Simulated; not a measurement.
Level of theory: DFT PBE, scalar-relativistic, plane waves, PAW. Cutoff 420 eV, Γ-centred meshes of about 0.25 Å⁻¹ or finer for metals and 0.3 Å⁻¹ for insulators (2π included), Gaussian smearing. No spin polarisation.

Relaxed forms of KMgF₃:

Cell 1.

```cif
data_structure
_symmetry_space_group_name_H-M 'Pm-3m'
_symmetry_Int_Tables_number 221
_cell_length_a 4.0552
_cell_length_b 4.0552
_cell_length_c 4.0552
_cell_angle_alpha 90.000
_cell_angle_beta 90.000
_cell_angle_gamma 90.000
_cell_volume 66.68
loop_
_atom_site_label
_atom_site_type_symbol
_atom_site_symmetry_multiplicity
_atom_site_Wyckoff_symbol
_atom_site_fract_x
_atom_site_fract_y
_atom_site_fract_z
_atom_site_occupancy
K1 K 1 b 0.50000 0.50000 0.50000 1
Mg1 Mg 1 a 0.00000 0.00000 0.00000 1
F1 F 3 d 0.50000 0.00000 0.00000 1
```

Cell 2.

```cif
data_structure
_symmetry_space_group_name_H-M 'R-3m:H'
_symmetry_Int_Tables_number 166
_cell_length_a 5.8676
_cell_length_b 5.8676
_cell_length_c 22.1897
_cell_angle_alpha 90.000
_cell_angle_beta 90.000
_cell_angle_gamma 120.000
_cell_volume 661.61
loop_
_atom_site_label
_atom_site_type_symbol
_atom_site_symmetry_multiplicity
_atom_site_Wyckoff_symbol
_atom_site_fract_x
_atom_site_fract_y
_atom_site_fract_z
_atom_site_occupancy
K1 K 3 a 0.00000 0.00000 0.00000 1
K2 K 6 c 0.33333 0.66667 0.87712 1
Mg1 Mg 3 b 0.66667 0.33333 0.83333 1
Mg2 Mg 6 c 0.66667 0.33333 0.95432 1
F1 F 18 h 0.81610 0.63220 0.89145 1
F2 F 9 e 0.50000 0.00000 0.00000 1
```

Question: Order them by Kohn–Sham gap, widest first, and say which is lowest in energy.

Answer: Gaps on the mesh: 6.96 eV for cell 1, 6.47 eV for cell 2. Lowest in energy is cell 1; cell 2 lies 52 meV/atom higher. The lowest form also has the widest gap. Counting F atoms around K and Mg (those within 1.25 times the shortest such distance or 1.15 times the sum of covalent radii, 1.27 where that leaves under three): cell 1 (cubic perovskite type, Pm-3m, 13.3 Å³/atom) has K 12, Mg 6; cell 2 (R-3m, 14.7 Å³/atom) has K 12, Mg 6.

Gaps are read on each cell's k mesh and can be smaller between its points; Kohn–Sham gaps at this level usually fall short of measured ones. With atoms moved at random, cell 1 came back. Cell 2 had no clear such test and can be a saddle point. Some types were kept out of the candidates beforehand, so the set may lack a known form.

Wall times, where recorded: PBE cell relaxation (2 runs, 5 to 15 atoms), 13 s to 5.1 min each on one thread; PBE phonon run, 3.1 min on 3 threads. They ran on Arm Neoverse N1. Launch command of the longest: `dft run input.yaml --threads 1 --pin off --max-ram 2560MiB --backend cpu --events-out ev --progress --plain --runs-dir out`. Each time covers all that its run computed. The hosts were shared, so the times are rough. The program was a development build.
